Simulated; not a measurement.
Level of theory: DFT PBE, scalar-relativistic, plane waves, PAW. Cutoff 420 eV, Γ-centred meshes of about 0.25 Å⁻¹ or finer for metals and 0.3 Å⁻¹ for insulators (2π included), Gaussian smearing. No spin polarisation.

Relaxed structures of Sn2TeAs2, with energies over the first row. Coordination counts As or Te atoms around Sn (for each partner element, those within 1.25 times its shortest distance or 1.15 times the sum of covalent radii, where it is the nearest in units of that sum or under 1.3; a plus sign parts groups by distance over the sum of covalent radii).

| # | form | sites | V (Å³/atom) | coordination | ΔE (meV/atom) |
| --- | --- | --- | --- | --- | --- |
| 1 | Amm2 | Sn 4c; Te 2b; As 4c | 29.0 | Sn 5 | 0 |
| 2 | I4/mmm | Sn 4d; Te 2a; As 4e | 26.5 | Sn 4+4 | 15 |
| 3 | P3m1 | Sn 1a, 1b; Te 1a; As 1b, 1c | 26.6 | Sn 6 | 22 |
| 4 | C2/m | Sn 4i; Te 2c; As 4i | 27.5 | Sn 5+1 | 34 |

A further structure, relaxed alike:

```xyz
5
Lattice="3.7467 -4.6483 0.0000 3.7467 4.6483 0.0000 0.0000 0.0000 4.0225" Properties=species:S:1:pos:R:3 pbc="T T T"
Sn    3.7467    3.1533    0.0000
Sn    3.7467   -3.1533    0.0000
Te    3.7467    0.0000    2.0112
As    1.8734    2.3241    2.0112
As    1.8734   -2.3241    2.0112
```

Q: Where does it fall in the ranking, and at what energy?

A: It is the highest, 66 meV/atom above row 1, with space group Cmmm (No. 65) and 28.0 Å³/atom. Counting As or Te atoms around Sn, this cell has Sn 4 and row 1 has Sn 5. Row 1 holds As–As pairs (shortest 2.45 Å); in this cell the shortest As–As distance is 3.75 Å. Sn is surrounded by 4 As at 2.87 Å and 1 Sn at 2.99 Å; Te is surrounded by 4 As at 2.99 Å; As has 4 Sn at 2.87 Å and 2 Te at 2.99 Å.

The k mesh leaves some 4 meV/atom of noise in the energy of each metallic cell. No dispersion correction is applied, so the spacing and binding between layers, chains or molecules are poorly described (P3m1), and this can change margins and order among such cells. These runs have no spin–orbit coupling, which can matter for Te. Cells relaxed within their symmetry can be saddle points.

Wall time of the runs, where recorded: PBE cell relaxation (5 runs, 5 atoms), 1.8 to 11 min each on one thread; PBE phonon run, 11 min on 3 threads. They ran on Arm Neoverse V2. Launch command of the longest: `dft run input.yaml --threads 1 --pin off --max-ram 2560MiB --backend cpu --events-out ev --progress --plain --runs-dir out`. This isn't a like-for-like benchmark. The hosts were shared, so the times are rough. The program was a development build.
